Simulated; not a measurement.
These are results of an electronic-structure code, DFT PBE, scalar-relativistic, plane waves, PAW, not measurements. All cells share a 420 eV cutoff and Γ-centred k meshes spaced at most about 0.3 Å⁻¹ (about 0.25 or finer for metals, 2π included). Collinear spin in cells that started with moments and kept them past the coarse steps, no spin elsewhere.

All energies are static (0 K, no zero-point motion).

Compare these two cells of TiBr, each relaxed at this level.

A. (no spin)

```yaml
crystal:
  lattice:
    - [3.26828, 0.00000, 0.00000]
    - [0.00000, 3.26828, 0.00000]
    - [0.00000, 0.00000, 3.26828]
  atoms:
    - { symbol: Ti, position: [0.00000, 0.00000, 0.00000] }
    - { symbol: Br, position: [0.50000, 0.50000, 0.50000] }
```

B. (site moments Ti 1.7 μB)

```yaml
crystal:
  lattice:
    - [0.00000, 2.99566, 2.99566]
    - [2.99566, 0.00000, 2.99566]
    - [2.99566, 2.99566, 0.00000]
  atoms:
    - { symbol: Ti, position: [0.25000, 0.25000, 0.25000] }
    - { symbol: Br, position: [0.00000, 0.00000, 0.00000] }
```

Question: Which form is favoured at zero pressure, and by what margin per atom?

Answer: A is lower, by 61 meV/atom. A has the caesium chloride type, space group Pm-3m (No. 221), 17.5 Å³/atom and no gap on its mesh; B has the zinc blende type, space group F-43m (No. 216), 26.9 Å³/atom and no gap. Counting Br atoms around Ti (those within 1.25 times the shortest such distance or 1.15 times the sum of covalent radii, 1.27 where that leaves under three), A has Ti 8 and B has Ti 4. Their magnetic states differ too. The denser one is the lower, and pressure would at first widen the difference. Both come from invented guesses. A third cell relaxed alike, in Pm-3m, lies 24 meV/atom below the lower of the two.

In such compounds of Ti a zero gap at this level may well be an artefact, since no Hubbard U is applied. In Pm-3m an odd number of electrons in the primitive cell allows no gap without spin; a larger cell or a magnetic state could open one. Another magnetic order may lie lower. Cells relaxed within their symmetry can be saddle points.

Time and hardware: 3 of the runs behind this (PBE cell relaxation; inputs of 2 atoms) took 23 to 54 s of wall time each, on one thread of Arm Neoverse V2. Launch command: `dft run input.yaml --threads 1 --pin off --max-ram 2560MiB --backend cpu --events-out ev --progress --plain --runs-dir out`. The hosts were shared, and the program was a development build.
